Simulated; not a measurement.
Input

```yaml
crystal:
  lattice:
    - [3.2318821451, 0.0, 0.0]
    - [-1.6159410725, 2.7988920397, 0.0]
    - [0.0, 0.0, 5.1741041053]
  atoms:
    - { symbol: Zr, position: [0.3333333333, 0.6666666667, 0.25] }
    - { symbol: Zr, position: [0.6666666667, 0.3333333333, 0.75] }
hamiltonian:
  xc: pbe
  pseudopotentials:
    kind: paw_fr
    paw:
      Zr: "pseudopotentials/Zr.paw"
basis:
  ecutwfc: 420
  fft_grid_basis: typed
kpoints:
  mp_grid: { grid: [11, 11, 6], shift: [0, 0, 0] }
magnetization:
  noncollinear: true
  spin_orbit: true
scf:
  occupations: { method: fermi_dirac, width: 0.1 }
```

and its output:

```
Engine: dft, x86_64-unknown-linux-gnu
Pseudopotentials: kind: paw_fr
Pseudopotential: Zr, paw_fr, valence charge 12, recommended cutoff 420 eV (normal) 
Functional definition: PBE
  parameter kappa = 0.804
  parameter beta = 0.06672455060314922
  exchange = pbe_x(kappa = kappa, mu = beta*pi^2/3)
  correlation = pbe_c(beta = beta)
non-collinear run that drives no moment, with spin-orbit: no starting moment large enough to seed its density (crystal.atoms[].spin), no starting occupations that ask for one, no magnetisation constraint and no magnetic field, so the semilocal B_xc is pinned to zero
Crystal: 2 atoms, lattice volume = 46.803 Å³
Basis set: ecut = 420 eV, 941 PW (Γ)
Bands: 32, of which v1, the nominal top of the filled ones, is band 24 counted from 1 (23 counted from 0)
Symmetry: 24 space group operations + 24 with time reversal
Magnetic group: BNS 194.264 (UNI 1494), of the structure as read, at distance tolerance 3.6e-5 Å
k-points: 64 of 726
Projection manifold: j_resolved (fully-relativistic pseudo-atomic orbitals)
Non-local potential: Zr, projectors of the file, l = 0: 3, l = 1: 4, l = 2: 4, l = 3: 4
PAW form: soft (Blöchl's): semilocal exchange-correlation on the pseudo side does not see the compensation charge
PAW one-centre angular grid: Zr, 590 points (default); XC on 64 Gauss nodes
Initial density: superposition of atomic densities (chi_scale 0.1, normalization cell)
Initial wavefunctions: pseudopotential atomic-orbital guess
Functional: x = pbe(κ = 0.804, μ = 0.2195149727645171), c = pbe(β = 0.06672455060314922)
SCF iter   1: F=—  HF=-8369.592716 eV  |F-HF|=—  |Δ(HF+E_count)|=         —  Δρ=2.91e-2  dr2=5.16e-1  dr2_m=0.00e0 (ungated)  ethr=3.10e-3  |M|=0.00e0 ∫|m|=0.00e0 μB  |m|>n=0.0e0 m-floor=0.0e0 τ_xc=0.0e0  β_m=0.30  ⟨swp⟩=4.9  Hψ=4832  notcnv=0
spin=Noncollinear: Kerker preconditioning applied to the charge; magnetization (m_x, m_y, m_z) channels mix plain (no charge-response kernel on spin).
SCF iter   2: F=—  HF=-8369.511648 eV  |F-HF|=—  |Δ(HF+E_count)|=   8.11e-2  Δρ=2.24e-2  dr2=3.04e-1  dr2_m=0.00e0 (ungated)  ethr=2.15e-3  |M|=0.00e0 ∫|m|=0.00e0 μB  |m|>n=0.0e0 m-floor=0.0e0 τ_xc=0.0e0  β_m=0.65  ⟨swp⟩=2.0  Hψ=1419  notcnv=0
SCF iter   3: F=—  HF=-8369.412080 eV  |F-HF|=—  |Δ(HF+E_count)|=   9.96e-2  Δρ=3.05e-3  dr2=2.91e-3  dr2_m=0.00e0 (ungated)  ethr=1.27e-3  |M|=0.00e0 ∫|m|=0.00e0 μB  |m|>n=0.0e0 m-floor=0.0e0 τ_xc=0.0e0  β_m=0.82  ⟨swp⟩=2.5  Hψ=1892  notcnv=0
SCF iter   4: F=—  HF=-8369.411854 eV  |F-HF|=—  |Δ(HF+E_count)|=   2.26e-4  Δρ=9.33e-4  dr2=4.64e-4  dr2_m=0.00e0 (ungated)  ethr=1.21e-5  |M|=0.00e0 ∫|m|=0.00e0 μB  |m|>n=0.0e0 m-floor=0.0e0 τ_xc=0.0e0  β_m=0.91  ⟨swp⟩=2.0  Hψ=1784  notcnv=0
SCF iter   5: F=—  HF=-8369.411761 eV  |F-HF|=—  |Δ(HF+E_count)|=   9.30e-5  Δρ=8.21e-5  dr2=2.93e-6  dr2_m=0.00e0 (ungated)  ethr=1.93e-6  |M|=0.00e0 ∫|m|=0.00e0 μB  |m|>n=0.0e0 m-floor=0.0e0 τ_xc=0.0e0  β_m=0.96  ⟨swp⟩=2.6  Hψ=1545  notcnv=0
SCF iter   6: F=—  HF=-8369.411761 eV  |F-HF|=—  |Δ(HF+E_count)|=   3.09e-8  Δρ=1.52e-5  dr2=9.33e-8  dr2_m=0.00e0 (ungated)  ethr=4.17e-10  |M|=0.00e0 ∫|m|=0.00e0 μB  |m|>n=0.0e0 m-floor=0.0e0 τ_xc=0.0e0  β_m=0.98  ⟨swp⟩=1.7  Hψ=2874  notcnv=0
SCF iter   7: F=-8369.411761 eV  HF=-8369.411761 eV  |F-HF|=4.04e-10  |Δ(HF+E_count)|=   3.62e-9  Δρ=2.56e-6  dr2=2.86e-9  dr2_m=0.00e0 (ungated)  ethr=3.89e-10  |M|=0.00e0 ∫|m|=0.00e0 μB  |m|>n=0.0e0 m-floor=0.0e0 τ_xc=0.0e0  ⟨swp⟩=1.0  Hψ=2528  notcnv=0
SCF 1 converged in 7 iterations: F = -8369.411761 eV  dr2 = 2.86e-9
SCF converged after 7 iterations
Magnetization: |M| = 0.0000 μB,  M = (+0.0000, +0.0000, +0.0000) μB
Absolute magnetization: 0.0000 μB (∫|m|)
  site 0: m = (+0.0000, +0.0000, +0.0000) μB, |m| = 0.0000 μB  (R = 1.32 Å)
  site 1: m = (+0.0000, +0.0000, +0.0000) μB, |m| = 0.0000 μB  (R = 1.32 Å)
Free energy (F): -8369.411761 eV
Harris-Foulkes:  -8369.411761 eV  (|F-HF|=4.04e-10)
Internal energy: -8369.341263 eV  (E = F + TS)
E sigma→0 (E₀):  -8369.376512 eV
Entropy (-TS):   -0.070498 eV (-35.249 meV/atom)
Fermi energy:    13.894534 eV
--- Per-component energies (eV) ---
  E_band       = -195.952092
  E_kinetic    = 664.780823
  E_local      = -1258.684340  (includes V_loc(G=0)·N_el)
  E_nonlocal   = 161.152612
  E_hartree    = 389.605176
  E_xc         = -322.700491
  E_vxc        = -381.038012  (∫ρ·V_xc dr)
  E_paw        = -5909.894601  (= ΣΔE_a)
  E_vpaw       = -161.372352  (= ΣTr[D̂ρ^β])
  E_aug_tail   = 0.000049  (compensation charges beyond the density's cutoff)
  E_ewald      = -2093.600492
  E_smearing   = -0.070498  (= −TS)
  E_closure    = 0.000000  (closes the sum)
  Σ components = -8369.411761   (vs F -8369.411761, Δ=0.00e0)
```

The run behind this (2 atoms in its input) took 14 s of wall time on one thread (processor not recorded). The program was a development build.
